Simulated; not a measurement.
Method: DFT PBE, scalar-relativistic, plane waves, PAW, and for the lanthanide a 4f-in-core norm-conserving potential. Settings: cutoff 690 eV, Γ-centred meshes spaced at most about 0.3 Å⁻¹, and about 0.25 Å⁻¹ or finer for metals (2π included), Gaussian smearing. No spin polarisation.

Each guess is relaxed in cell and atoms at zero pressure, on a coarse mesh first where it starts far from rest and then on a converged one. The steps can't lower the symmetry of the start, but it can rise. Energies are static (0 K, no zero-point motion).

Two unrelaxed guesses for Tb3Si2F:

Guess 1.

```
Tb Si F
1.0
     4.31378    0.00000    0.00000
    -2.15689    3.73585    0.00000
     0.00000    0.00000    8.51039
Tb Si F
3 2 1
Direct
  0.00000 0.00000 0.17981
  0.00000 0.00000 0.82019
  0.00000 0.00000 0.50000
  0.33333 0.66667 0.50000
  0.66667 0.33333 0.50000
  0.00000 0.00000 0.00000
```

Guess 2.

```
Tb Si F
1.0
     4.10006    0.00000    0.00000
    -2.05003    3.55076    0.00000
     0.00000    0.00000    5.22678
Tb Si F
3 2 1
Direct
  0.50000 0.00000 0.32355
  0.00000 0.50000 0.32355
  0.50000 0.50000 0.32355
  0.33333 0.66667 0.43139
  0.66667 0.33333 0.43139
  0.00000 0.00000 0.01065
```

Question: Do they relax into the same structure? If not, which is lower?

Answer: No. Guess 2 ends lower, by 0.65 eV/atom. Guess 1: P6/mmm at 22.9 Å³/atom → P6/mmm at 34.9 Å³/atom; Guess 2: P6mm at 12.7 Å³/atom → P6/mmm at 29.6 Å³/atom. Counting Si or Tb atoms around F (for each partner element, those within 1.25 times its shortest distance or 1.15 times the sum of covalent radii, where it is the nearest in units of that sum or under 1.3; the shortest distance is added where it exceeds 1.18 times the sum of covalent radii), the end of guess 1 has F 2 and the end of guess 2 has F 6 from 3.6 Å. End of guess 1. Conventional cell: a = 4.727 Å, c = 10.826 Å. Around Tb on a site of symmetry 6mm lie 1 F at 2.15 Å and 1 Tb at 3.26 Å; Si has 3 Tb at 2.73 Å and 3 Si at 2.73 Å; F is surrounded by 2 Tb at 2.15 Å; 1 more site not described. End of guess 2. Conventional cell: a = 7.206 Å, c = 3.943 Å. Tb is surrounded by 4 Si at 2.87 Å, 4 Tb at 3.60 Å and 2 F at 3.60 Å; Si has 6 Tb at 2.87 Å; around F lie 6 Tb at 3.60 Å and 2 F at 3.94 Å (long against the sum of covalent radii).

Ends held by symmetry can be saddle points.

The lanthanide is trivalent by construction, without f bands, f moments or other valences.
